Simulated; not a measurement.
The calculation used an electronic-structure code, DFT PBE, scalar-relativistic, plane waves, PAW. Settings: cutoff 420 eV, Γ-centred meshes spaced at most about 0.3 Å⁻¹, and about 0.25 Å⁻¹ or finer for metals (2π included), Gaussian smearing. No spin polarisation in the final relaxations.

All energies are static (0 K, no zero-point motion).

Compare these two cells of Mo2WS6, each relaxed at this level.

A.

```
CELL_PARAMETERS angstrom
2.79263 -4.91034 0.00000
2.79263 4.91034 0.00000
-1.71247 0.00000 7.13341
ATOMIC_POSITIONS crystal
Mo 0.19509 0.80491 0.00000
Mo 0.80491 0.19509 0.00000
W 0.50000 0.50000 0.00000
S 0.58034 0.90421 0.22513
S 0.90421 0.58034 0.22513
S 0.21964 0.21964 0.19741
S 0.09579 0.41966 0.77487
S 0.41966 0.09579 0.77487
S 0.78036 0.78036 0.80259
```

B.

```
CELL_PARAMETERS angstrom
3.18604 0.00000 0.00000
-1.59302 2.75919 0.00000
0.00000 0.00000 23.34251
ATOMIC_POSITIONS crystal
Mo 0.00000 0.00000 0.66634
Mo 0.00000 0.00000 0.33366
W 0.00000 0.00000 0.00000
S 0.33333 0.66667 0.73326
S 0.33333 0.66667 0.06733
S 0.33333 0.66667 0.40059
S 0.33333 0.66667 0.93267
S 0.33333 0.66667 0.26674
S 0.33333 0.66667 0.59941
```

Question: Which form is favoured at zero pressure, and by what margin per atom?

Answer: B is lower, by 219 meV/atom. A has space group C2/m (No. 12), 21.7 Å³/atom and no gap on its mesh; B has space group P-6m2 (No. 187), 22.8 Å³/atom and a gap of 1.40 eV. Counting S atoms around Mo and W (those within 1.25 times the shortest such distance or 1.15 times the sum of covalent radii, 1.27 where that leaves under three), A and B both have Mo 6, W 6. Both come from invented guesses.

No dispersion correction is applied, so the spacing and binding between layers, chains or molecules are poorly described (C2/m, P-6m2), and this can change margins and order among such cells. These runs have no spin–orbit coupling, which can matter for W. Kohn–Sham gaps at this level usually fall short of measured ones. The zero gap of C2/m may come from the functional, which often closes small gaps, or the cell may be a true semimetal. Cells relaxed within their symmetry can be saddle points; a later kick test found a lower structure for Mo2WS6 C2/m.

Cost: of two of the runs behind this (PBE cell relaxation; inputs of 9 atoms), the shorter needed 1.7 min of wall time and the longer 2.5 min, on 4 threads of Arm Neoverse N1 or Arm Neoverse V2. Launch command: `dft run input.yaml --threads 4 --pin off --max-ram 8192MiB --backend cpu --events-out ev --progress --plain --runs-dir out`. The hosts were shared, so the times are rough. The program was a development build.
